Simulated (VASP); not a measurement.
Runs of VASP 6.6.1 on GaBiH2. The cell holds a slab with vacuum, 4 atoms: a = 4.409 Å, b = 4.409 Å, c = 32.000 Å, α = 90.00°, β = 90.00°, γ = 120.00°. The cell was built by a generator and needn't be a form met in nature.

```tsv
cell	k mesh	smearing	gap on the mesh (eV)	largest force (eV/Å)
P3m1, 134.69 Å³/atom	9 × 9 × 1	gaussian 0.02 eV	0.53	0.56
P3m1, 134.69 Å³/atom	6 × 6 × 1	gaussian 0.1 eV	0.53	0.56
strain along x +0.020, atoms relaxed	9 × 9 × 1	gaussian 0.02 eV	(a)	0.03
P3m1, 142.63 Å³/atom	9 × 9 × 1	gaussian 0.02 eV	0.30	0.03
```

Alike in all rows: task single point; level PBE+D3(BJ); potentials or basis VASP PAW PBE potentials, release 64 (Ga_d, Bi_d, H); no spin polarisation; cutoff (eV) 520.

Question: Estimate the missing entries.

Answer: (a) 0.19.

Caveats: spin-orbit coupling is left out, which as a rule narrows the gap of such compounds by several tenths of an eV.

A k mesh can miss the band edges, and the runs leave out spin-orbit coupling on Bi, Ga.

Run times: 4 timed runs behind this (PBE+D3(BJ) single point; inputs of 4 atoms) took 3.7 to 8.1 min of wall time each, on one MPI rank of Intel Xeon Platinum 8259CL (Skylake/Cascade Lake). Launch command: `mpirun -np 1 vasp_std > vasp.out`. The hosts were shared with other jobs.
